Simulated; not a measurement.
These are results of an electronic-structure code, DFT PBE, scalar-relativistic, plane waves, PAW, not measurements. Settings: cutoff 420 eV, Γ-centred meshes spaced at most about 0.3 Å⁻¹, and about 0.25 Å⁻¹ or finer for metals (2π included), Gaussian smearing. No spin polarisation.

These are static total energies at zero pressure.

Two relaxed structures of B2RuN3:

1.

Space group P3m1 (No. 156). a = 2.646 Å, b = 2.646 Å, c = 7.473 Å, α = 90.00°, β = 90.00°, γ = 120.00°
```csv
atom,site,symmetry,x,y,z
B,1c,3m.,0.6667,0.3333,0.6121
B,1b,3m.,0.3333,0.6667,0.3297
Ru,1a,3m.,0.0000,0.0000,0.9840
N,1c,3m.,0.6667,0.3333,0.8187
N,1b,3m.,0.3333,0.6667,0.5467
N,1a,3m.,0.0000,0.0000,0.2688
```

2.

Space group P3m1 (No. 156). a = 2.596 Å, b = 2.596 Å, c = 10.238 Å, α = 90.00°, β = 90.00°, γ = 120.00°
```json
{"atom": "B", "site": "1b", "symmetry": "3m.", "x": "0.3333", "y": "0.6667", "z": "0.3917"}
{"atom": "B", "site": "1c", "symmetry": "3m.", "x": "0.6667", "y": "0.3333", "z": "0.7355"}
{"atom": "Ru", "site": "1a", "symmetry": "3m.", "x": "0.0000", "y": "0.0000", "z": "0.9516"}
{"atom": "N", "site": "1c", "symmetry": "3m.", "x": "0.6667", "y": "0.3333", "z": "0.3947"}
{"atom": "N", "site": "1a", "symmetry": "3m.", "x": "0.0000", "y": "0.0000", "z": "0.7295"}
{"atom": "N", "site": "1b", "symmetry": "3m.", "x": "0.3333", "y": "0.6667", "z": "0.0770"}
```

Task: Which form is favoured at zero pressure, and by what margin per atom?

Result: Cell 1 is lower, by 171 meV/atom. Cell 1 has B and Ru ordered on zinc blende sites, space group P3m1 (No. 156), 7.6 Å³/atom and no gap on its mesh; cell 2 has space group P3m1 (No. 156), 10.0 Å³/atom and no gap. Counting N atoms around B and Ru (those within 1.25 times the shortest such distance or 1.15 times the sum of covalent radii, 1.27 where that leaves under three; a plus sign parts nearer from farther groups), cell 1 has B 4, Ru 4 and cell 2 has B 3, Ru 3+1. In cell 1, B on its first site is surrounded by 4 N at 1.54–1.60 Å; around Ru lie 3 N at 1.96 Å, 1 N at 2.13 Å and 6 Ru at 2.65 Å; around N on its first site lie 1 B at 1.54 Å and 3 Ru at 1.96 Å; 3 more sites not described. In cell 2, B on its first site is surrounded by 3 N at 1.50 Å; Ru has 3 N at 1.97 Å, 1 N at 2.27 Å and 6 Ru at 2.60 Å; N on its first site is surrounded by 3 B at 1.50 Å; 3 more sites not described. Both come from invented guesses.

No dispersion correction is applied, so the spacing and binding between layers, chains or molecules are poorly described (P3m1 at 10.0 Å³/atom), and this can change margins and order among such cells. A magnetic state wasn't ruled out in cells without spin, among them P3m1 at 7.6 Å³/atom, P3m1 at 10.0 Å³/atom. Cells relaxed within their symmetry can be saddle points.
